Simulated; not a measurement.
# Sc$_{3}$AlN: sound and stiffness along [100], [110] and [111]

The calculation used DFT PBE, scalar-relativistic, plane waves, PAW. Cutoff 420 eV, 8×8×8 k-points (Γ-centred), Fermi-Dirac smearing of 0.15 eV. No spin polarisation.

Equilibrium structure at this level:
```cif
data_structure
_symmetry_space_group_name_H-M 'P 1'
_symmetry_Int_Tables_number 1
_cell_length_a 4.4176
_cell_length_b 4.4176
_cell_length_c 4.4176
_cell_angle_alpha 90.000
_cell_angle_beta 90.000
_cell_angle_gamma 90.000
_cell_volume 86.21
loop_
_atom_site_label
_atom_site_type_symbol
_atom_site_fract_x
_atom_site_fract_y
_atom_site_fract_z
_atom_site_occupancy
Sc1 Sc 0.50000 0.50000 0.00000 1
Sc2 Sc 0.00000 0.50000 0.50000 1
Sc3 Sc 0.50000 0.00000 0.50000 1
Al1 Al 0.00000 0.00000 0.00000 1
N1 N 0.50000 0.50000 0.50000 1
```

The cell was built by swapping an element in a database structure (itself possibly hypothetical) and relaxing; it need not be the stable form of this composition. In a metal, frequencies and elastic constants depend on the k mesh and the smearing, soft modes and shear constants most. Spin polarisation was left out, and a magnetic state may lie lower.

With ions relaxed, on the cubic axes: C11 = 220.6, C12 = 51.8, C44 = 84.7 GPa. The density is 3.387 g/cm³.

Task: Is the crystal stable against strain, and how anisotropic is it?

Result: Born's conditions hold: C11 + 2C12 = 324.3, C11 − C12 = 168.8 and C44 = 84.7 GPa are all positive. B = (C11 + 2C12)/3 = 108.1 GPa. The two shear moduli are C44 and C′ = (C11 − C12)/2 = 84.4 GPa, so Zener's ratio is A = C44/C′ = 1.00: nearly isotropic. The Cauchy pressure C12 − C44 is -32.8 GPa; it would vanish for pair forces between atoms on inversion centres at zero pressure, and a negative value is usual with directional bonding, though many-body forces give one in some ionic oxides too.

Task: Give the sound speeds along the three symmetry directions.

Result: The Christoffel equation gives ρv² for each branch:
```tsv
direction	branch	ρv²	GPa	v (m/s)
[100]	L	C11	220.6	8071
[100]	T (×2)	C44	84.7	4999
[110]	L	(C11 + C12 + 2C44)/2	220.9	8075
[110]	T, u ∥ [001]	C44	84.7	4999
[110]	T, u ∥ [1-10]	(C11 − C12)/2	84.4	4992
[111]	L	(C11 + 2C12 + 4C44)/3	221.0	8077
[111]	T (×2)	(C11 − C12 + C44)/3	84.5	4994
```

Task: How does Young's modulus depend on direction?

Result: Inverting gives S11 = 4.977, S12 = -0.947, S44 = 11.813 TPa⁻¹. Along a unit vector (l, m, n), 1/E = S11 − 2(S11 − S12 − S44/2)(l²m² + m²n² + n²l²), where the last bracket is 0, 1/4 and 1/3 for [100], [110] and [111]: E = 201, 201 and 201 GPa. The directions hardly differ. For a film on (001), the biaxial modulus is C11 + C12 − 2C12²/C11 = 248 GPa and the normal strain is −2C12/C11 = -0.47 times the in-plane one.

Cost: 2 runs of about 3.6 core-minutes in all, on Arm Neoverse V2 (shared hosts).

Sc₃AlN resists the two independent cubic shears almost equally, so sound speeds and Young's modulus barely change with direction. Cubic symmetry doesn't require this; it reflects a balance between different bonds. The short Sc–N contacts lie along the cube axes, where Sc 3d–N 2p bonding with a strong ionic component stiffens C11 and, through it, C′. The Sc–Al and Sc–Sc contacts of the fcc-like metal sublattice run along face diagonals and mainly support C44. Close-packed metals usually have C44 above C′, so nitrogen in the octahedral site probably raises C′ enough to close the gap. The difference between 84.7 and 84.4 GPa is too small to say which shear is softer.

Both shear moduli are large relative to the bulk modulus of 108.1 GPa, which by the usual empirical criteria suggests brittle rather than ductile behaviour, though no fracture or slip property was computed. Born's conditions cover only homogeneous strain and so don't rule out zone-boundary instabilities such as tilts of the NSc₆ octahedra.
